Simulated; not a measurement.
BaZnF$_{4}$: input and output

Input file of the program:

```yaml
crystal:
  lattice:
    - [4.210254, -0.013853, -0.083496]
    - [2.12914, -7.449425, -0.119596]
    - [0.11616, -0.062482, -6.025011]
  atoms:
    - { symbol: Ba, position: [0.834417, 0.293413, 0.526467] }
    - { symbol: Ba, position: [0.157815, 0.698295, 0.03661] }
    - { symbol: Zn, position: [0.418949, 0.180229, 0.004267] }
    - { symbol: Zn, position: [0.577763, 0.822049, 0.492734] }
    - { symbol: F, position: [0.30304, 0.398725, 0.797574] }
    - { symbol: F, position: [0.689631, 0.606262, 0.29274] }
    - { symbol: F, position: [0.345671, 0.331699, 0.269397] }
    - { symbol: F, position: [0.67142, 0.673588, 0.765995] }
    - { symbol: F, position: [0.471091, 0.050286, 0.665734] }
    - { symbol: F, position: [0.517642, 0.944632, 0.173954] }
    - { symbol: F, position: [0.929375, 0.168636, 0.986081] }
    - { symbol: F, position: [0.091512, 0.846305, 0.505912] }
kpoints:
  mp_grid: { grid: [5, 3, 3], shift: [0.5, 0.0, 0.5] }
magnetization:
  spin_polarized: false
scf:
  occupations: { method: fermi_dirac }
  lower_state_search: "off"
  max_iter: 200
hamiltonian:
  pseudopotentials: { kind: paw }
  xc: r2scan
basis:
  ecutwfc: 500
  fft_grid_basis: typed
output:
  forces: true
  stress: true
  eigenvalues: true
  populations: true
  elf: true
  write_potential: true
  volumetric_format: npy
  dos:
    e_range: [-12, 8]
    de: 0.05
    projected: { site_lists: { Ba: [Ba], F: [F], Zn: [Zn] } }
checkpoint:
  read: saved_state
```

The saved state is an earlier solution for the same cell, perhaps on another mesh. 

Excerpt of what it printed:

```
SCF iter   1: F=-25075.6496 eV  Δρ=9.10e-4  dr2=3.09e-4  dr2_τ=3.97e-4
SCF iter   2: F=-25075.6497 eV  Δρ=4.79e-4  dr2=9.43e-5  dr2_τ=1.00e-4
SCF iter   3: F=-25075.6498 eV  Δρ=1.35e-4  dr2=2.13e-5  dr2_τ=2.28e-6
SCF iter   4: F=-25075.6498 eV  Δρ=3.64e-5  dr2=1.39e-6  dr2_τ=3.65e-7
SCF iter   5: F=-25075.6498 eV  Δρ=1.75e-5  dr2=3.09e-7  dr2_τ=6.53e-8
SCF iter   6: F=-25075.6498 eV  Δρ=4.38e-6  dr2=2.62e-8  dr2_τ=6.04e-9
Free energy (F): -25075.6498 eV
Harris-Foulkes:  -25075.6498 eV  (|F-HF|=2.75e-8)
Internal energy: -25075.6498 eV  (E = F + TS)
E sigma→0 (E₀):  -25075.6498 eV
Fermi energy:    6.4203 eV
--- Per-component energies (eV) ---
  E_band       = -371.3376
  E_kinetic    = 2261.1028
  E_local      = -9678.7529  (includes V_loc(G=0)·N_el)
  E_nonlocal   = 1949.4726
  E_hartree    = 3907.6511
  E_xc         = -1194.7365
  E_vxc        = -1330.3087  (∫ρ·V_xc dr)
  E_paw        = -15845.0320  (= ΣΔE_a)
  E_vpaw       = -1476.8620  (= ΣTr[D̂ρ^β])
  E_aug_tail   = 0.0081  (compensation charges beyond the density's cutoff)
  E_vtau       = 88.7044  (kinetic-family band-sum trace: ∫τ·v_τ [+ j·A + Jᵃ·Aᵃ] dr)
  E_ewald      = -6474.8872
  E_core_change = -0.4755  (= ΣΔE_core)
  E_smearing   =  0.0000  (= −TS)
--- Forces (eV/Å), atoms counted from 1 ---
  atom   1  Ba     0.4413     0.2515    -0.4617
  atom   2  Ba    -0.0973    -0.1961     0.2405
  atom   3  Zn    -0.1255     0.3211     0.4794
  atom   4  Zn     0.2795    -0.4035    -0.3033
  atom   5  F      0.0210     0.3054    -0.1276
  atom   6  F      0.1304     0.0334    -0.1777
  atom   7  F     -0.2319    -0.0894     0.1413
  atom   8  F      0.0321     0.1868    -0.1000
  atom   9  F      0.1399    -0.4524    -0.2048
  atom  10  F      0.2150    -0.1188     0.1133
  atom  11  F     -0.2726    -0.0152    -0.0002
  atom  12  F     -0.5318     0.1772     0.4007
--- Stress (GPa, compression-positive) ---
       -2.4481       0.2263       1.3663
        0.2263      -3.4050      -0.2864
        1.3663      -0.2864      -4.2707
  P = ⅓ Tr σ = -3.3746 GPa (-33.746 kbar)
--- Löwdin populations: 12 sites ---
  site symbol       q [e]
     0     Ba      8.2046
     1     Ba      8.2030
     2     Zn     10.4354
     3     Zn     10.4316
     4      F      7.7674
     5      F      7.7724
     6      F      7.7744
     7      F      7.7740
     8      F      7.7572
     9      F      7.7493
    10      F      7.7597
    11      F      7.7626
  spilling = 0.0061 (of n_electrons = 100.0000)
```

Absolute energies hang on the potentials; compare differences alone.

Origin: a strained cell with displaced atoms, so it need not be a known compound.

Run time: the run behind this (12 atoms in its input) took 83 s (wall time) on 2 threads (processor not recorded). The program was a development build.
